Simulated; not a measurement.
Input and command of a calculation (plane waves; scalar-relativistic PAW potentials unless the input names others):

```yaml
crystal:
  lattice:
    - [3.125105468, 0.0, 0.0]
    - [-1.562552734, 2.7064207248, 0.0]
    - [0.0, 0.0, 14.4462407711]
  atoms:
    - { symbol: Ti, position: [0.0, 0.0, -0.0004638946] }
    - { symbol: C, position: [0.6666666667, 0.3333333333, 0.0826436322] }
    - { symbol: Ti, position: [0.3333333333, 0.6666666667, 0.1666666667] }
    - { symbol: C, position: [0.6666666667, 0.3333333333, 0.2506897011] }
    - { symbol: Ti, position: [0.0, 0.0, 0.3337972279] }
    - { symbol: C, position: [0.3333333333, 0.6666666667, 0.4192349553] }
    - { symbol: Ti, position: [0.6666666667, 0.3333333333, 0.5008293517] }
    - { symbol: C, position: [0.3333333333, 0.6666666667, 0.5849041345] }
    - { symbol: Ti, position: [0.0, 0.0, 0.6666666667] }
    - { symbol: C, position: [0.3333333333, 0.6666666667, 0.7484291988] }
    - { symbol: Ti, position: [0.6666666667, 0.3333333333, 0.8325039817] }
    - { symbol: C, position: [0.3333333333, 0.6666666667, 0.9140983781] }
basis:
  ecutwfc: 420
kpoints:
  mp_grid: { grid: [21, 21, 6] }
hamiltonian:
  xc: pbe
scf:
  max_iter: 50
output:
  forces: true
  eigenvalues: true
  stress: true
```

```bash
dft run input.yaml --threads 1 --pin off --max-ram 2560MiB --backend cpu --events-out ev --progress --plain --runs-dir out
```

**Question.** What is wrong with this input?

**Answer.** The program refuses it, because of no occupation method (scf.occupations: {"method": "gaussian", "width": 0.1} → not typed). With the sound run's settings it is accepted.

Abridged log:
```
Error: YAML parse error: `scf.occupations.method` is required: fixed only where the cell keeps a band gap throughout the run, explicit beside scf.occupations.values (under evaluate: without them), else a smearing such as fermi_dirac (scf.occupations.width is optional; its entry in the input reference gives the default)
```